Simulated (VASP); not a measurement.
# CdTe (F-43m) in VASP: notebook

The runs below take CdTe through single point, with PBE.

Everything below comes from runs of VASP 6.6.1. Logs are shortened: lines on timing, memory, paths and dates and some standing lists are left out, and cuts for length are marked.

**What was measured.**

From a printed reference work, data compilation, for a bulk crystal of CdTe at 0 K: band gap 1.607 eV.

The results are compared with them further down.

**1. The cell of the first run**

Symmetry: F-43m, No. 216, cubic system. Conventional cell: a = 6.683 Å, b = 6.683 Å, c = 6.683 Å, α = 90.00°, β = 90.00°, γ = 90.00°. Cd (site symmetry -43m) has 4 Te at 2.89 Å within 3.8 Å. Within 3.8 Å of Te (site symmetry -43m) lie 4 Cd at 2.89 Å.

**2. Single point, PBE (37.31 Å³/atom)**

File INCAR:

```
SYSTEM = CdTe
ALGO = Normal
EDIFF = 1E-6
ENCUT = 500
GGA = PE
GGA_COMPAT = .FALSE.
ISIF = 2
ISMEAR = 0
LASPH = .TRUE.
LCHARG = .FALSE.
LREAL = .FALSE.
LWAVE = .FALSE.
NBANDS = 16
NELM = 120
PREC = Accurate
SIGMA = 0.02
```

File KPOINTS:

```
k-points
0
G
  10 10 10
  0 0 0
```

File POSCAR:

```
CdTe
1.0
    0.0000000000      3.3414480286      3.3414480286
    3.3414480286      0.0000000000      3.3414480286
    3.3414480286      3.3414480286      0.0000000000
Cd Te
1 1
Direct
    0.0000000000      0.0000000000      0.0000000000
    0.2500000000      0.2500000000      0.2500000000
```

Potentials or basis: VASP PAW PBE potentials, release 64 (Cd, Te).

Started as:

```console
cat potpaw_PBE.64/Cd/POTCAR potpaw_PBE.64/Te/POTCAR > POTCAR
mpirun -np 1 vasp_std > vasp.out
```

OUTCAR:

```text
SYSTEM = CdTe
   EDIFF = 1E-6
   ENCUT = 500
   GGA = PE
   ISIF = 2
   ISMEAR = 0
   LASPH = .TRUE.
   LREAL = .FALSE.
   NELM = 120
   PREC = Accurate

 ion  position               nearest neighbor table
   1  0.000  0.000  0.000-   2 2.89   2 2.89   2 2.89   2 2.89
   2  0.250  0.250  0.250-   1 2.89   1 2.89   1 2.89   1 2.89

  LATTYP: Found a face centered cubic cell.
 ALAT       =     6.6828960572

  Lattice vectors:

 A1 = (   0.0000000000,   3.3414480286,   3.3414480286)
 A2 = (   3.3414480286,   0.0000000000,   3.3414480286)
 A3 = (   3.3414480286,   3.3414480286,   0.0000000000)

Analysis of symmetry for initial positions (statically):
=====================================================================
 Subroutine PRICEL returns:
 Original cell was already a primitive cell.

 Routine SETGRP: Setting up the symmetry group for a
 face centered cubic supercell.

 Subroutine GETGRP returns: Found 24 space group operations
 (whereof 24 operations were pure point group operations)
 out of a pool of 48 trial point group operations.

The static configuration has the point symmetry T_d .

Analysis of symmetry for dynamics (positions and initial velocities):
=====================================================================
 Subroutine PRICEL returns:
 Original cell was already a primitive cell.

 Routine SETGRP: Setting up the symmetry group for a
 face centered cubic supercell.

 Subroutine GETGRP returns: Found 24 space group operations
 (whereof 24 operations were pure point group operations)
 out of a pool of 48 trial point group operations.

The dynamic configuration has the point symmetry T_d .

 Subroutine INISYM returns: Found 24 space group operations
 (whereof 24 operations are pure point group operations),
 and found     1 'primitive' translations

----------------------------------------------------------------------------------------

                                     Primitive cell

  volume of cell :      74.6164

  direct lattice vectors                    reciprocal lattice vectors
     0.000000000  3.341448029  3.341448029    -0.149635726  0.149635726  0.149635726
     3.341448029  0.000000000  3.341448029     0.149635726 -0.149635726  0.149635726
     3.341448029  3.341448029  0.000000000     0.149635726  0.149635726 -0.149635726

  length of vectors
     4.725521120  4.725521120  4.725521120     0.259176679  0.259176679  0.259176679

  position of ions in fractional coordinates (direct lattice)
     0.000000000  0.000000000  0.000000000
     0.250000000  0.250000000  0.250000000

  ion indices of the primitive-cell ions
   primitive index   ion index
                 1           1
                 2           2

----------------------------------------------------------------------------------------

 KPOINTS: k-points

Automatic generation of k-mesh.
 Grid dimensions read from file:
 generate k-points for:   10   10   10

 Generating k-lattice:

  Cartesian coordinates                     Fractional coordinates (reciprocal lattice)
    -0.014963573  0.014963573  0.014963573     0.100000000  0.000000000  0.000000000
     0.014963573 -0.014963573  0.014963573     0.000000000  0.100000000  0.000000000
     0.014963573  0.014963573 -0.014963573     0.000000000  0.000000000  0.100000000

  Length of vectors
     0.025917668  0.025917668  0.025917668

  Shift w.r.t. Gamma in fractional coordinates (k-lattice)
     0.000000000  0.000000000  0.000000000

 Subroutine IBZKPT returns following result:
 ===========================================

 Found     47 irreducible k-points:

 Following reciprocal coordinates:
            Coordinates               Weight
  0.000000  0.000000  0.000000      1.000000
  0.100000  0.000000  0.000000      8.000000
  0.200000  0.000000  0.000000      8.000000
  0.300000  0.000000  0.000000      8.000000
  0.400000  0.000000  0.000000      8.000000
  0.500000  0.000000  0.000000      4.000000
[... 16 lines left out ...]
  0.300000  0.300000  0.000000      6.000000
  0.400000  0.300000  0.000000     24.000000
 [... further k-points ...]
   k-points           NKPTS =     47   k-points in BZ     NKDIM =     47   number of bands    NBANDS=     16
   number of dos      NEDOS =    301   number of ions     NIONS =      2
   total plane-waves  NPLWV =  46656
   dimension x,y,z NGX =    36 NGY =   36 NGZ =   36
   dimension x,y,z NGXF=    72 NGYF=   72 NGZF=   72
   ions per type =               1   1
   NGX,Y,Z   is equivalent  to a cutoff of  12.66, 12.66, 12.66 a.u.
   NGXF,Y,Z  is equivalent  to a cutoff of  25.33, 25.33, 25.33 a.u.
 SYSTEM =  CdTe
   PREC   = accura    normal or accurate (medium, high low for compatibility)
   ISTART =      0    job   : 0-new  1-cont  2-samecut
   ICHARG =      2    charge: 1-file 2-atom 10-const
   ISPIN  =      1    spin polarized calculation?
   LNONCOLLINEAR =      F non collinear calculations
   LSORBIT =      F    spin-orbit coupling
   LASPH  =      T    aspherical Exc in radial PAW
   ENCUT  =  500.0 eV  36.75 Ry    6.06 a.u.   8.62  8.62  8.62*2*pi/ulx,y,z
   NELM   =    120;   NELMIN=  2; NELMDL= -5     # of ELM steps
   EDIFF  = 0.1E-05   stopping-criterion for ELM
   LREAL  =      F    real-space projection
[... 7 lines left out ...]
   TEBEG  =    0.0;   TEEND  =   0.0 temperature during run
   PSTRESS=    0.0 pullay stress
   NELECT =      18.0000    total number of electrons
   NUPDOWN=      -1.0000    fix difference up-down
   EMIN   =  10.00;   EMAX   =-10.00  energy-range for DOS
   EFERMI =   0.00;   METHOD = LEGACY
   ISMEAR =     0;   SIGMA  =   0.02  broadening in eV -4-tet -1-fermi 0-gaus
   EFERMI_NEDOS =   21; number of points for ismear=-14 and -15
   IALGO  =     38    algorithm
   IMIX   =      4    mixing-type and parameters
     AMIX     =   0.40;   BMIX     =  1.00
     AMIX_MAG =   1.60;   BMIX_MAG =  1.00
  volume/ion in A,a.u.               =      37.31       251.77
  Fermi-wavevector in a.u.,A,eV,Ry     =   1.019110  1.925838 14.130802  1.038585
  Thomas-Fermi vector in A             =   2.152605
   LORBIT       =      0    0 simple, 1 ext, 2 COOP (PROOUT), +10 PAW based schemes
   GGA     = PE    functional components
   LHFCALC =     F    Hartree Fock is set to
   AEXX    =    0.0000 exact exchange contribution
   IVDW    =     0    specifies the selected vdW correction
   LEPSILON=     F    determine dielectric tensor
   LRPA    =     F    only Hartree local field effects (RPA)
 non-spin polarized calculation
 Gauss-broadening in eV      SIGMA  =   0.02
  energy-cutoff  :      500.00
  volume of cell :       74.62
 maximum number of plane-waves:      1917
   NGX = 17   NGY = 17   NGZ = 17

 number of electron      17.9999999 magnetization

 Free energy of the ion-electron system (eV)
  ---------------------------------------------------
  ext. energy  EPLUGINS =         0.00000000
  ---------------------------------------------------
  free energy    TOTEN  =        -4.80753305 eV

  energy without entropy =       -4.80753305  energy(sigma->0) =       -4.80753305

 E-fermi :   1.6464     XC(G=0):  -8.1837

 val. band max:        1.5565714307   @ k =   0.0000   0.0000   0.0000
 cond. band min:       2.0546926337   @ k =   0.0000   0.0000   0.0000
 fundamental gap:      0.4981212030
 Fermi energy:         1.6463606901

 k-point     1 :       0.0000    0.0000    0.0000
  band No.  band energies     occupation
      1      -9.1339      2.00000
      2      -6.4544      2.00000
      3      -6.4544      2.00000
      4      -6.4544      2.00000
      5      -6.2560      2.00000
      6      -6.2560      2.00000
[... 8 lines left out ...]
     15      10.7510      0.00000
     16      10.7510      0.00000

 k-point     2 :       0.1000    0.0000    0.0000
  band No.  band energies     occupation
      1      -9.1035      2.00000
      2      -6.4489      2.00000
      3      -6.4489      2.00000
      4      -6.4285      2.00000
      5      -6.2564      2.00000
      6      -6.2564      2.00000
[... 8 lines left out ...]
     15      10.2666      0.00000
     16      10.2666      0.00000

 k-point     3 :       0.2000    0.0000    0.0000
  band No.  band energies     occupation
      1      -9.0237      2.00000
      2      -6.4352      2.00000
      3      -6.4352      2.00000
      4      -6.3467      2.00000
      5      -6.2566      2.00000
      6      -6.2566      2.00000
[... 8 lines left out ...]
     15       9.9121      0.00000
     16       9.9342      0.00000

 k-point     4 :       0.3000    0.0000    0.0000
  band No.  band energies     occupation
      1      -8.9257      2.00000
      2      -6.4201      2.00000
      3      -6.4201      2.00000
      4      -6.2547      2.00000
      5      -6.2547      2.00000
      6      -6.2082      2.00000
[... 8 lines left out ...]
     15      10.1224      0.00000
     16      10.1224      0.00000

 k-point     5 :       0.4000    0.0000    0.0000
  band No.  band energies     occupation
      1      -8.8477      2.00000
      2      -6.4097      2.00000
      3      -6.4097      2.00000
      4      -6.2510      2.00000
      5      -6.2510      2.00000
      6      -6.0499      2.00000
[... 8 lines left out ...]
     15      10.8851      0.00000
     16      10.8851      0.00000

 k-point     6 :       0.5000    0.0000    0.0000
  band No.  band energies     occupation
      1      -8.8184      2.00000
      2      -6.4063      2.00000
      3      -6.4063      2.00000
      4      -6.2490      2.00000
      5      -6.2490      2.00000
      6      -5.9731      2.00000
[... 8 lines left out ...]
     15      11.6353      0.00000
     16      11.6353      0.00000
[... 267 lines left out ...]
 k-point    21 :      -0.3000    0.2000    0.0000
  band No.  band energies     occupation
      1      -8.8202      2.00000
      2      -6.3955      2.00000
      3      -6.3933      2.00000
      4      -6.2599      2.00000
      5      -6.2583      2.00000
      6      -6.0173      2.00000
[... 8 lines left out ...]
     15      10.7353      0.00000
     16      11.9466      0.00000

 k-point    22 :      -0.2000    0.2000    0.0000
  band No.  band energies     occupation
      1      -8.8929      2.00000
      2      -6.4129      2.00000
      3      -6.4031      2.00000
      4      -6.2630      2.00000
      5      -6.2611      2.00000
      6      -6.1597      2.00000
[... 8 lines left out ...]
     15      10.8864      0.00000
     16      11.5387      0.00000

 k-point    23 :       0.3000    0.3000    0.0000
  band No.  band energies     occupation
      1      -8.8594      2.00000
      2      -6.3770      2.00000
      3      -6.3770      2.00000
      4      -6.3126      2.00000
      5      -6.2405      2.00000
      6      -6.1452      2.00000
[... 8 lines left out ...]
     15      11.4916      0.00000
     16      12.6500      0.00000

 k-point    24 :       0.4000    0.3000    0.0000
  band No.  band energies     occupation
      1      -8.7993      2.00000
      2      -6.3671      2.00000
      3      -6.3618      2.00000
      4      -6.3079      2.00000
      5      -6.2384      2.00000
      6      -6.0315      2.00000
[... 8 lines left out ...]
     15      11.8590      0.00000
     16      12.8397      0.00000

 [... further k-points ...]

------------------------ aborting loop because EDIFF is reached ----------------------------------------

  FORCE on cell =-STRESS in cart. coord.  units (eV):
  Direction    XX          YY          ZZ          XY          YZ          ZX
  --------------------------------------------------------------------------------------
  -------------------------------------------------------------------------------------
  Total       -0.3983154     -0.3983154     -0.3983154     -0.0000000     -0.0000000      0.0000000
  in kB       -8.5527056     -8.5527056     -8.5527056     -0.0000000     -0.0000000      0.0000000
  external PRESSURE =      -8.5527056 kB  Pullay stress =       0.0000000 kB

 VOLUME and BASIS-vectors are now :
 -----------------------------------------------------------------------------
  energy-cutoff  :      500.00
  volume of cell :       74.62
      direct lattice vectors                 reciprocal lattice vectors
     0.000000000  3.341448029  3.341448029    -0.149635726  0.149635726  0.149635726
     3.341448029  0.000000000  3.341448029     0.149635726 -0.149635726  0.149635726
     3.341448029  3.341448029  0.000000000     0.149635726  0.149635726 -0.149635726

 POSITION                                       TOTAL-FORCE (eV/Angst)
 -----------------------------------------------------------------------------------
      0.00000      0.00000      0.00000        -0.000000     -0.000000     -0.000000
      1.67072      1.67072      1.67072         0.000000      0.000000      0.000000
 -----------------------------------------------------------------------------------
    total drift:                                0.000000      0.000000      0.000000

  FREE ENERGIE OF THE ION-ELECTRON SYSTEM (eV)
  ---------------------------------------------------
  free  energy   TOTEN  =        -4.8075330468 eV

  energy  without entropy=       -4.8075330468  energy(sigma->0) =       -4.80753305
```

It took 45 s on 1 thread of Intel Xeon (Emerald Rapids), shared host; peak memory 0.23 GiB.

Results:

```
Free energy            : -4.8075 eV
Pressure               : -0.9 GPa
Band gap on the k mesh : 0.50 eV
```

Caveat: semilocal functionals underestimate gaps, and a narrow one can read as zero; spin-orbit coupling is left out, which moves the levels of the heavy elements.

**3. Single point, PBE (38.39 Å³/atom)**

This run uses another cell than the first one, of 38.39 Å³/atom.

File INCAR:

```
SYSTEM = CdTe
PREC     = Accurate       ! precision mode
ENCUT    = 500            ! plane-wave cutoff, eV
EDIFF    = 1E-6           ! SCF threshold, eV
ISMEAR   = 0              ! smearing method
SIGMA    = 0.02           ! smearing width, eV
LREAL    = .FALSE.        ! projectors in reciprocal space
LASPH    = .TRUE.         ! aspherical terms in the spheres
NELM     = 120            ! most SCF steps
ALGO     = Normal         ! electronic algorithm
ISIF     = 2              ! what is computed and relaxed
LWAVE    = .FALSE.        ! write WAVECAR
LCHARG   = .TRUE.         ! write CHGCAR
GGA      = PE             ! functional
LELF     = .TRUE.         ! ELF
LVHAR    = .TRUE.       
NBANDS   = 16             ! bands
GGA_COMPAT= .FALSE.
```

File KPOINTS:

```
regular mesh
0
G
  10 10 10
  0 0 0
```

File POSCAR:

```
CdTe
1.0
    0.0000000000      3.3735793077      3.3735793077
    3.3735793077      0.0000000000      3.3735793077
    3.3735793077      3.3735793077      0.0000000000
Cd Te
1 1
Direct
    0.0000000000      0.0000000000      0.0000000000
    0.2500000000      0.2500000000      0.2500000000
```

Potentials or basis: VASP PAW PBE potentials, release 64 (Cd, Te).

Started as:

```console
cat potpaw_PBE.64/Cd/POTCAR potpaw_PBE.64/Te/POTCAR > POTCAR
mpirun -np 1 vasp_std > vasp.out
```

Wall time 15 s (1 thread of Intel Xeon 8481C, shared host); peak memory 0.24 GiB.

Results (log left out):

```
Free energy            : -4.7901 eV
Pressure               : -1.7 GPa
Band gap on the k mesh : 0.42 eV
```

Levels at points of the mesh, in eV from the valence-band top:
```csv
k point,band 6,band 7,band 8,band 9,band 10,band 11,band 12,band 13
"(0.00, 0.00, 0.00)",-7.76,0.00,0.00,0.00,0.42,4.66,4.66,4.66
"(0.50, 0.00, 0.00)",-7.50,-3.79,-0.61,-0.61,1.69,5.21,5.21,6.89
"(0.50, 0.50, 0.00)",-7.40,-3.76,-1.49,-1.49,2.65,2.85,8.23,8.52
```

Caveat: semilocal functionals underestimate gaps, and a narrow one can read as zero; spin-orbit coupling is left out, which moves the levels of the heavy elements.

**4. How close it comes**

Step 2. Measured gap of CdTe: 1.607 eV (0 K; a printed reference work, data compilation). This calculation gives 0.50 eV (-1.11 eV). So large a miss can be the level of theory's own, or it may mean another phase, state or a wrong row. Spin-orbit coupling on Cd, Te is left out. The value is that of PBE, without temperature or zero-point motion. Semilocal functionals fall short of measured gaps as a rule.
